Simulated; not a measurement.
The calculation used an electronic-structure code, DFT PBE, scalar-relativistic, plane waves, PAW. Cutoff 420 eV, Γ-centred meshes of about 0.25 Å⁻¹ or finer for metals and 0.3 Å⁻¹ for insulators (2π included), Gaussian smearing. No spin polarisation.

All energies are static (0 K, no zero-point motion).

Compare these two cells of Ta3Si3N, each relaxed at this level.

A.

```yaml
crystal:
  lattice:
    - [4.67370, 0.00000, 0.00000]
    - [0.00000, 3.47511, 0.00000]
    - [-0.33396, 0.00000, 7.38577]
  atoms:
    - { symbol: Ta, position: [0.51600, 0.50000, 0.84642] }
    - { symbol: Ta, position: [0.01043, 0.00000, 0.70618] }
    - { symbol: Ta, position: [0.02862, 0.50000, 0.11328] }
    - { symbol: Si, position: [0.88177, 0.00000, 0.35682] }
    - { symbol: Si, position: [0.49539, 0.00000, 0.57577] }
    - { symbol: Si, position: [0.53916, 0.50000, 0.22355] }
    - { symbol: N, position: [0.02064, 0.50000, 0.84465] }
```

B.

```yaml
crystal:
  lattice:
    - [2.94088, 1.69792, 3.62196]
    - [-2.94088, 1.69792, 3.62196]
    - [0.00000, -3.39584, 3.62196]
  atoms:
    - { symbol: Ta, position: [0.84324, 0.15676, 0.50000] }
    - { symbol: Ta, position: [0.50000, 0.84324, 0.15676] }
    - { symbol: Ta, position: [0.15676, 0.50000, 0.84324] }
    - { symbol: Si, position: [0.67551, 0.32449, 0.00000] }
    - { symbol: Si, position: [0.00000, 0.67551, 0.32449] }
    - { symbol: Si, position: [0.32449, 0.00000, 0.67551] }
    - { symbol: N, position: [0.50000, 0.50000, 0.50000] }
```

Problem. Which form is favoured at zero pressure, and by what margin per atom?

Solution. B is lower, by 34 meV/atom. A has space group Pm (No. 6), 17.1 Å³/atom and no gap on its mesh; B has space group R32 (No. 155), 15.5 Å³/atom and no gap. Counting Si or Ta atoms around N (for each partner element, those within 1.25 times its shortest distance or 1.15 times the sum of covalent radii, where it is the nearest in units of that sum or under 1.3; a plus sign parts groups by distance over the sum of covalent radii), A has N 3+2 and B has N 3. A holds Si–Si chains (shortest 2.48 Å); in B the shortest Si–Si distance is 3.31 Å. The denser one is the lower, and pressure would at first widen the difference. Both come from trial cells of a structure search, whose lowest cell (R3m, 14.2 Å³/atom) lies 215 meV/atom below the lower of the two.

Spin–orbit coupling, which can matter for Ta, is left out. Trial moments fell under 0.15 μB along the way in Pm and R32; another start might hold them. Cells relaxed within their symmetry can be saddle points. Some candidate types were left out of the draw beforehand, so a known form may be missing.

Wall-clock times with 7 atoms in the input, where recorded: PBE single point (4 runs), 38 to 56 s each; PBE cell relaxation (3 runs), 50 s to 4.7 min each. They ran on one thread of Intel Xeon Platinum 8259CL (Skylake/Cascade Lake). Launch command: `dft run input.yaml --threads 1 --pin off --max-ram 2560MiB --backend cpu --events-out ev --progress --plain --runs-dir out`. Each time covers all that its run computed. The hosts were shared with other jobs. The program was a development build.
